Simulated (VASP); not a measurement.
# W: Hubbard U by linear response

W, Im-3m (no. 229), 27 atoms in the cell. PBEsol, linear-response Hubbard U; PAW potentials W_sv (PBE set).

Shifted element: W; Shifted shell (l): 2; Cell repeated: 3 × 3 × 3; Shifts (eV): -0.2, -0.1, 0.1, 0.2.

## Input

INCAR.step1:
```
SYSTEM = W
PREC     = Accurate       ! precision mode
ENCUT    = 450            ! plane-wave cutoff, eV
EDIFF    = 1E-7           ! SCF threshold, eV
NELM     = 200            ! most SCF steps
ALGO     = Normal         ! electronic algorithm
ISMEAR   = 1              ! smearing method
SIGMA    = 0.1            ! smearing width, eV
LREAL    = .FALSE.        ! projectors in reciprocal space
LASPH    = .TRUE.         ! aspherical terms in the spheres
LMAXMIX  = 4              ! l up to which the mixer works
LORBIT   = 11             ! projections on sites
LWAVE    = .TRUE.         ! write WAVECAR
LCHARG   = .TRUE.         ! write CHGCAR
GGA      = PS             ! functional
ISPIN    = 2              ! spin polarisation
MAGMOM   = 0 0 0 0 0 0 0 0 0 0 0 0 0 0 0 0 0 0 0 0 0 0 0 0 0 0 0 ! initial moments
AMIX     = 0.2          
BMIX     = 1E-4         
AMIX_MAG = 0.8          
BMIX_MAG = 1E-4          
```

INCAR.step2, as INCAR.step1 but for:
```
- LWAVE = .TRUE.
- LCHARG = .TRUE.
+ LWAVE = .FALSE.
+ LCHARG = .FALSE.
+ LDAU = .TRUE.
+ LDAUTYPE = 3
+ LDAUL = 2 -1
+ LDAUU = -0.2 0
+ LDAUJ = -0.2 0
+ LDAUPRINT = 1
+ ISTART = 1
+ ICHARG = 11
```

INCAR.step3, as INCAR.step2 but for:
```
- ICHARG = 11
+ ICHARG = 1
```

INCAR.step4, as INCAR.step3 but for:
```
- LDAUU = -0.2 0
- LDAUJ = -0.2 0
- ICHARG = 1
+ LDAUU = -0.1 0
+ LDAUJ = -0.1 0
+ ICHARG = 11
```

INCAR.step5, as INCAR.step4 but for:
```
- ICHARG = 11
+ ICHARG = 1
```

INCAR.step6, as INCAR.step5 but for:
```
- LDAUU = -0.1 0
- LDAUJ = -0.1 0
- ICHARG = 1
+ LDAUU = 0.1 0
+ LDAUJ = 0.1 0
+ ICHARG = 11
```

INCAR.step7, as INCAR.step6 but for:
```
- ICHARG = 11
+ ICHARG = 1
```

INCAR.step8, as INCAR.step7 but for:
```
- LDAUU = 0.1 0
- LDAUJ = 0.1 0
- ICHARG = 1
+ LDAUU = 0.2 0
+ LDAUJ = 0.2 0
+ ICHARG = 11
```

INCAR.step9, as INCAR.step8 but for:
```
- ICHARG = 11
+ ICHARG = 1
```

KPOINTS:
```
k-points
0
Gamma
  4 4 4
```

POSCAR:
```
W
1.0
   -4.7470350000      4.7470350000      4.7470350000
    4.7470350000     -4.7470350000      4.7470350000
    4.7470350000      4.7470350000     -4.7470350000
W W
1 26
Direct
    0.0000000000      0.0000000000      0.0000000000
    0.0000000000      0.0000000000      0.3333333333
    0.0000000000      0.0000000000      0.6666666667
    0.0000000000      0.3333333333      0.0000000000
    0.0000000000      0.3333333333      0.3333333333
    0.0000000000      0.3333333333      0.6666666667
    0.0000000000      0.6666666667      0.0000000000
    0.0000000000      0.6666666667      0.3333333333
    0.0000000000      0.6666666667      0.6666666667
    0.3333333333      0.0000000000      0.0000000000
    0.3333333333      0.0000000000      0.3333333333
    0.3333333333      0.0000000000      0.6666666667
    0.3333333333      0.3333333333      0.0000000000
    0.3333333333      0.3333333333      0.3333333333
    0.3333333333      0.3333333333      0.6666666667
    0.3333333333      0.6666666667      0.0000000000
    0.3333333333      0.6666666667      0.3333333333
    0.3333333333      0.6666666667      0.6666666667
    0.6666666667      0.0000000000      0.0000000000
    0.6666666667      0.0000000000      0.3333333333
    0.6666666667      0.0000000000      0.6666666667
    0.6666666667      0.3333333333      0.0000000000
    0.6666666667      0.3333333333      0.3333333333
    0.6666666667      0.3333333333      0.6666666667
    0.6666666667      0.6666666667      0.0000000000
    0.6666666667      0.6666666667      0.3333333333
    0.6666666667      0.6666666667      0.6666666667
```

Commands (each step's output is kept before the next begins):
```
cat potpaw_PBE.64/W_sv/POTCAR potpaw_PBE.64/W_sv/POTCAR > POTCAR
cp INCAR.step1 INCAR
mpirun -np 4 vasp_std > vasp.out
cp CHGCAR CHGCAR.0
cp WAVECAR WAVECAR.0
cp INCAR.step2 INCAR
mpirun -np 4 vasp_std > vasp.out
cp CHGCAR.0 CHGCAR
cp WAVECAR.0 WAVECAR
cp INCAR.step3 INCAR
mpirun -np 4 vasp_std > vasp.out
cp CHGCAR.0 CHGCAR
cp WAVECAR.0 WAVECAR
cp INCAR.step4 INCAR
mpirun -np 4 vasp_std > vasp.out
cp CHGCAR.0 CHGCAR
cp WAVECAR.0 WAVECAR
cp INCAR.step5 INCAR
mpirun -np 4 vasp_std > vasp.out
cp CHGCAR.0 CHGCAR
cp WAVECAR.0 WAVECAR
cp INCAR.step6 INCAR
mpirun -np 4 vasp_std > vasp.out
cp CHGCAR.0 CHGCAR
cp WAVECAR.0 WAVECAR
cp INCAR.step7 INCAR
mpirun -np 4 vasp_std > vasp.out
cp CHGCAR.0 CHGCAR
cp WAVECAR.0 WAVECAR
cp INCAR.step8 INCAR
mpirun -np 4 vasp_std > vasp.out
cp CHGCAR.0 CHGCAR
cp WAVECAR.0 WAVECAR
cp INCAR.step9 INCAR
mpirun -np 4 vasp_std > vasp.out
```

## Result

- U (eV): 3.7
- Bare response (electrons/eV): 0.632
- Relaxed response (electrons/eV): 0.190

Electrons in the shifted shell, density kept fixed:

| Shift (eV) | Electrons |
|---|---|
| -0.20 | 3.229 |
| -0.10 | 3.292 |
| 0.00 | 3.354 |
| 0.10 | 3.418 |
| 0.20 | 3.482 |

Electrons in the shifted shell, density relaxed:

| Shift (eV) | Electrons |
|---|---|
| -0.20 | 3.316 |
| -0.10 | 3.335 |
| 0.00 | 3.354 |
| 0.10 | 3.373 |
| 0.20 | 3.392 |

Limits: The slopes are limited by the printed digits (0.001 electrons) and by how far each density was converged; images of the shifted atom lie 8.2 Å apart, and larger cells weren't run.

VASP 6.6.1 took 4431 s on 4 cores (AMD EPYC 7R13 (Zen 3)), a shared host.
